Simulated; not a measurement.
## MgCd3Te4: stable or not

The cell was found from a structure generator's guess, not taken from experiment.

The calculation used an electronic-structure code, DFT PBE, scalar-relativistic, plane waves, PAW. Plane waves to 420 eV, a 6×6×2 mesh through Γ for the 8-atom cell and 0.02 eV Gaussian smearing; no spin polarisation.

```cif
data_structure
_symmetry_space_group_name_H-M 'P 1'
_symmetry_Int_Tables_number 1
_cell_length_a 4.6606
_cell_length_b 4.6606
_cell_length_c 15.2377
_cell_angle_alpha 90.000
_cell_angle_beta 90.000
_cell_angle_gamma 120.000
_cell_volume 286.63
loop_
_atom_site_label
_atom_site_type_symbol
_atom_site_fract_x
_atom_site_fract_y
_atom_site_fract_z
_atom_site_occupancy
Mg1 Mg 0.33333 0.66667 0.49728 1
Cd1 Cd 0.33333 0.66667 0.99894 1
Cd2 Cd 0.66667 0.33333 0.25137 1
Cd3 Cd 0.66667 0.33333 0.74716 1
Te1 Te 0.33333 0.66667 0.18732 1
Te2 Te 0.33333 0.66667 0.68291 1
Te3 Te 0.66667 0.33333 0.43967 1
Te4 Te 0.66667 0.33333 0.93537 1
```

Formation energies are uncorrected and refer to the elements' standard structures at the same level.

Task: These tests were run: energy against the elements; phonons on a 2×2×1 q mesh. What do they show?

Result:

```json
{"test": "energy against the elements", "result": "−0.564 eV/atom"}
{"test": "phonons on a 2×2×1 q mesh", "result": "no imaginary mode on the mesh"}
```

It fails none of these tests. Whether a mixture of other phases lies lower isn't tested here.

Spin–orbit coupling, which can matter for Te, is left out. The reference form of Te is held partly by dispersion forces, which this level lacks. The run for the phonons used a 6×6×2 k mesh.

Wall time of the runs, where recorded: PBE single point (8 atoms), 2.9 s; PBE cell relaxation (8 atoms), 12 s; PBE phonon run, 12 min. They ran on 4 threads of Intel Xeon Platinum 8488C (Sapphire Rapids). Launch command: `dft run input.yaml --threads 4 --pin off --max-ram 8192MiB --backend cpu --events-out ev --progress --plain --runs-dir out`. This isn't a like-for-like benchmark. The hosts were shared, so the times are rough. The program was a development build.
